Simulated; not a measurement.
LuBi in the rocksalt structure

Method: r²SCAN, scalar-relativistic; no spin polarisation; PAW, 500 eV, 10×10×10 k-mesh, Gaussian smearing of 0.05 eV. The datasets are the program's generated set soft_2.

```xyz
2
Lattice="0.0000 3.1014 3.1014 3.1014 0.0000 3.1014 3.1014 3.1014 0.0000" Properties=species:S:1:pos:R:3 pbc="T T T"
Lu    3.1014    3.1014    3.1014
Bi    0.0000    0.0000    0.0000
```

The cell was built from a prototype; rock salt is the usual structure of such lanthanide and actinide compounds.

The run above is the reference. The same cell was run again with other input settings; several of them aren't fit for production, so the rows show the settings' effect and aren't properties of the material.

```tsv
keys changed	outcome	ΔE (meV/atom)	P (GPa)	gap on the mesh (eV)	cell moment (μB)	largest force component (eV/Å)	SCF iterations	rough core-seconds	new warnings
none (reference)	converged	0.0	0.0	metal	–	0.000	–	–	–
hamiltonian.dispersion: "d3bjatm"	converged	–	-0.8	metal	–	0.000	7	11	–
scf.initial_density.chi_scale: 0.0; basis.ecutwfc: 500 → "33.1 Ry"	converged	1.6	0.0	metal	–	0.000	8	13	cutoff below recommended
scf.occupations.width: 0.05 → null; scf.occupations.method: "gaussian" → "tetrahedron_uncorrected"; scf.mixing.preconditioner: "resta"	converged	2.5	0.1	metal	–	0.000	7	11	band table not solved further
basis.ecutrho_ratio: 4 → 8	converged	0.0	0.0	metal	–	0.000	7	13	–
scf.occupations.method: "gaussian" → "cold"; scf.occupations.width: 0.05 → 0.005	converged	0.1	0.0	metal	–	0.000	8	12	–
```

These changes also left energy (to 0.1 meV/atom), pressure, gap, moment and forces as in the reference: scf.algorithm: "direct_min".

ΔE is the energy with the smearing extrapolated to zero. It is left out where the change alters the Hamiltonian or the spin treatment. The varied runs start from atomic densities (corrected by the program's trained start where that serves), with the default search for lower states unless a row changes it.

Q: What happens with these changes: scf.occupations.width: 0.05 → 0.01; kpoints.mp_grid.grid: [10, 10, 10] → [8, 8, 8]?

A: outcome converged, ΔE (meV/atom) 0.4, P (GPa) 0.1, gap on the mesh (eV) metal, largest force component (eV/Å) 0.000, SCF iterations 7, rough core-seconds 7.

Q: What happens with these changes: kpoints.mp_grid.grid: [10, 10, 10] → [5, 5, 5]?

A: outcome converged, ΔE (meV/atom) 7.7, P (GPa) 0.0, gap on the mesh (eV) metal, largest force component (eV/Å) 0.000, SCF iterations 7, rough core-seconds 3.

Changing scf.algorithm only steers the path to self-consistency, so the energy stays within 0.5 meV/atom.

The pair part of a dispersion correction pulls inward (a three-body part mostly pushes out), and in metals and ionic crystals with large ions it often overbinds.

1 further run (cut off, refused for memory, with changed atoms or starts, or in doubt) is left out.

Of the reference: Scalar-relativistic only: spin–orbit splittings of the heavy atoms' levels are missing.

Hardware used for the timed runs behind this: 2 threads of Arm Neoverse V1. The hosts were shared, and the program was a development build.
